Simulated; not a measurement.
Method: DFT PBE, scalar-relativistic, plane waves, PAW. Settings: cutoff 420 eV, Γ-centred meshes spaced at most about 0.3 Å⁻¹ (2π included), Gaussian smearing. No spin polarisation.

These are static total energies at zero pressure.

Two forms of Sn3SeS2 were relaxed alike.

A.

```cif
data_structure
_symmetry_space_group_name_H-M 'P2_1/m'
_symmetry_Int_Tables_number 11
_cell_length_a 6.3111
_cell_length_b 4.1763
_cell_length_c 12.0607
_cell_angle_alpha 90.000
_cell_angle_beta 100.580
_cell_angle_gamma 90.000
_cell_volume 312.48
loop_
_atom_site_label
_atom_site_type_symbol
_atom_site_symmetry_multiplicity
_atom_site_Wyckoff_symbol
_atom_site_fract_x
_atom_site_fract_y
_atom_site_fract_z
_atom_site_occupancy
Sn1 Sn 2 e 0.44476 0.25000 0.71193 1
Sn2 Sn 2 e 0.13034 0.25000 0.38347 1
Sn3 Sn 2 e 0.78100 0.25000 0.03540 1
Se1 Se 2 e 0.06129 0.25000 0.78675 1
S1 S 2 e 0.75650 0.25000 0.44532 1
S2 S 2 e 0.42723 0.25000 0.11728 1
```

B.

```cif
data_structure
_symmetry_space_group_name_H-M 'P2_1'
_symmetry_Int_Tables_number 4
_cell_length_a 6.2570
_cell_length_b 4.3896
_cell_length_c 11.8852
_cell_angle_alpha 90.000
_cell_angle_beta 100.659
_cell_angle_gamma 90.000
_cell_volume 320.80
loop_
_atom_site_label
_atom_site_type_symbol
_atom_site_symmetry_multiplicity
_atom_site_Wyckoff_symbol
_atom_site_fract_x
_atom_site_fract_y
_atom_site_fract_z
_atom_site_occupancy
Sn1 Sn 2 a 0.45455 0.19100 0.70931 1
Sn2 Sn 2 a 0.13218 0.21173 0.38145 1
Sn3 Sn 2 a 0.78466 0.21366 0.03554 1
Se1 Se 2 a 0.06968 0.28994 0.78536 1
S1 S 2 a 0.75897 0.29682 0.44748 1
S2 S 2 a 0.42504 0.29710 0.11584 1
```

Question: Which is lower in energy, and by how much?

Answer: B is lower, by 9 meV/atom. A has space group P2_1/m (No. 11), 26.0 Å³/atom and a gap of 0.44 eV on its mesh; B has space group P2_1 (No. 4), 26.7 Å³/atom and a gap of 0.83 eV. Counting S or Se atoms around Sn (for each partner element, those within 1.25 times its shortest distance or 1.15 times the sum of covalent radii, where it is the nearest in units of that sum or under 1.3; a plus sign parts groups by distance over the sum of covalent radii; a slash parts the counts of unlike sites), A has Sn 1+4/5/5+1 and B has Sn 3+2. In A, Sn on its first site has 1 Se at 2.73 Å and 4 S at 2.94–2.95 Å; around Se lie 1 Sn at 2.73 Å and 4 Sn at 3.02–3.03 Å; around S on its first site lie 1 Sn at 2.60 Å and 4 Sn at 2.93–2.95 Å; 3 more sites not described. In B, around Sn on its first site lie 2 S at 2.70–2.71 Å, 1 Se at 2.76 Å and 2 S at 3.37–3.38 Å; Se is surrounded by 3 Sn at 2.76–2.85 Å; S on its first site has 3 Sn at 2.62–2.72 Å; 3 more sites not described. Origin: A, invented; B, invented, then shaken at random and relaxed again. Shaken at random and relaxed again, A falls into B, 9 meV/atom lower, so it is a saddle point or a shallow minimum.

No dispersion correction is applied, so the spacing and binding between layers, chains or molecules are poorly described (P2_1/m, P2_1), and this can change margins and order among such cells. Kohn–Sham gaps at this level usually fall short of measured ones. Cells without such a test can be saddle points.
